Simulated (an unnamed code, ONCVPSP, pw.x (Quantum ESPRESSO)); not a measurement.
**From atom to crystal: ONCV potential for Li (Z = 3)**

* Element: lithium
* Generator: ONCVPSP 4.0.1.1 (patched build)
* Type: optimised norm-conserving Vanderbilt (ONCV)
* Functional: LDA (Perdew-Wang 92)
* Relativity: scalar-relativistic
* Frozen core: [He]
* Valence charge: 1
* Reference configuration: 2s0.75 2p0.25
* Partial waves: 2s: rc 2.60 bohr, ncon 4, nbas 9, qcut 3.1 1/bohr, local; 2p: rc 4.00 bohr, ncon 3, nbas 7, qcut 3.1 1/bohr, 2 projectors, debl 1 Ha
* Local potential: the s channel
* Core correction: Teter function fitted to the true core (icmod 2), fcfact 0.2

Crystal test: fcc Li in pw.x 7.5, no spin, 13³ k-points, Fermi–Dirac smearing 0.01 Ry, cutoffs 50/200 Ry. The reference is all-electron LAPW (unnamed code) with the same functional, mesh and smearing; V0 and B0 come from Birch–Murnaghan fits to the pressures at five volumes. Errors are pseudo minus all-electron; Δ is the rms difference of the E(V) curves that follow from these fits, minima aligned, over ±6 % about the mean V0. Mesh and smearing are coarse, so the numbers serve the comparison and aren't converged zero-temperature values; the lattice is a test structure that the element need not adopt.

All-electron: a0 = 4.237 Å (V0 = 19.01 Å³/atom), B0 = 14.9 GPa.

Q: How far does the potential miss the all-electron equation of state?

A: mean pressure error (GPa): -0.72. The pressure does not cross zero within the volumes sampled, so no fit is given. The largest radius (4.00 bohr) exceeds half the bond length (2.83 bohr), so the spheres overlap, which is one possible source of error among others. This is a poor potential for the solid.

| V (Å³/atom) | P all-electron (GPa) | P pseudo (GPa) |
| --- | --- | --- |
| 18.111 | 0.78 | -0.09 |
| 18.587 | 0.35 | -0.44 |
| 19.064 | -0.04 | -0.75 |
| 19.541 | -0.39 | -1.03 |
| 20.017 | -0.70 | -1.28 |

Q: At the middle volume, how do free energy and pressure move when the wave cutoff is lowered (ecutrho kept at four times it)?

A:

```tsv
cutoff (Ry)	shift of F (meV/atom)	shift of P (GPa)
22	+0.1	+0.00
30	+0.0	+0.00
40	+0.0	+0.00
```

Input at the middle volume:

```
&control
  calculation='scf', prefix='x', pseudo_dir='./', outdir='./tmp', tstress=.true., disk_io='none'
/
&system
  ibrav=0, nat=1, ntyp=1, ecutwfc=50, ecutrho=200, nbnd=7,
  occupations='smearing', smearing='fd', degauss=0.01
/
&electrons
  conv_thr=1e-09, mixing_beta=0.4, electron_maxstep=70
/
ATOMIC_SPECIES
Li 1.0 Li.UPF
CELL_PARAMETERS angstrom
  0.00000000 2.12028713 2.12028713
  2.12028713 0.00000000 2.12028713
  2.12028713 2.12028713 0.00000000
ATOMIC_POSITIONS crystal
Li 0.0000 0.0000 0.0000
K_POINTS automatic
13 13 13 0 0 0
```

```bash
pw.x < Li.scf.in > Li.scf.out
```

Lines of the output:

```
Message from routine setup:
     using ibrav=0 with symmetry is DISCOURAGED, use correct ibrav instead
     lattice parameter (alat)  =       5.6664  a.u.
     unit-cell volume          =     128.6502 (a.u.)^3
     number of electrons       =         1.00
     number of Kohn-Sham states=            7
     kinetic-energy cutoff     =      50.0000  Ry
     charge density cutoff     =     200.0000  Ry
     scf convergence threshold =      1.0E-09
     Exchange-correlation= SLA  PW   NOGX NOGC
     number of k points=    84  Fermi-Dirac smearing, width (Ry)=  0.0100
     iteration #  1     ecut=    50.00 Ry     beta= 0.40
     total energy              =      -0.60236460 Ry
     estimated scf accuracy    <       0.00053024 Ry
     iteration #  2     ecut=    50.00 Ry     beta= 0.40
     total energy              =      -0.60236895 Ry
     estimated scf accuracy    <       0.00019117 Ry
     iteration #  3     ecut=    50.00 Ry     beta= 0.40
     total energy              =      -0.60236915 Ry
     estimated scf accuracy    <          7.7E-09 Ry
     iteration #  4     ecut=    50.00 Ry     beta= 0.40
     total energy              =      -0.60236916 Ry
     estimated scf accuracy    <          2.8E-09 Ry
     iteration #  5     ecut=    50.00 Ry     beta= 0.40
     the Fermi energy is     0.5204 ev
!    total energy              =      -0.60236916 Ry
     estimated scf accuracy    <          1.9E-11 Ry
     smearing contrib. (-TS)   =      -0.00227339 Ry
     The total energy is F=E-TS. E is the sum of the following terms:
     one-electron contribution =       0.42568017 Ry
     hartree contribution      =       0.00147843 Ry
     xc contribution           =      -0.45511380 Ry
     ewald contribution        =      -0.57214056 Ry
     convergence has been achieved in   5 iterations
          total   stress  (Ry/bohr**3)                   (kbar)     P=       -7.51
     Message from routine punch:
     Nothing written, as per user request (disk_io='none')
```

The run at the middle volume (84 k-points, 5 iterations) took about 5.7 s on one core of a shared host (Neoverse-N1, 64 threads, 124 GiB, load 61).
